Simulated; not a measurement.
# GaHg: zone-centre modes

Method: DFT PBE, scalar-relativistic, plane waves, PAW. Plane waves to 420 eV; Γ-centred k mesh 16×16×16; Fermi-Dirac smearing of 0.15 eV. No spin polarisation. Phonons by linear response, acoustic sum rule imposed.

Equilibrium structure at this level:
```
CELL_PARAMETERS angstrom
0.00000 2.89692 2.89692
2.89692 0.00000 2.89692
2.89692 2.89692 0.00000
ATOMIC_POSITIONS crystal
Ga 0.00000 0.00000 0.00000
Hg 0.50000 0.50000 0.50000
```

The structure comes from a generated guess, relaxed at this level; another structure or a mixture of phases may lie lower. In a metal, frequencies depend on the k mesh and the smearing, soft modes most. Spin–orbit coupling is left out, which matters for heavy elements.

Optical modes at Γ:
```json
{"frequency (cm⁻¹)": "98", "degeneracy": "3"}
```

All 3 optical modes at Γ are real: no displacement of atoms at fixed cell lowers the energy to second order. Strains and modes at other wave vectors aren't tested by this run.

Run time: the PBE phonon run behind this took 46 s of wall time on one thread of Intel Xeon 6975P-C (Granite Rapids), with a peak memory of 1.2 GiB. The host was shared with other jobs. The program was a development build.
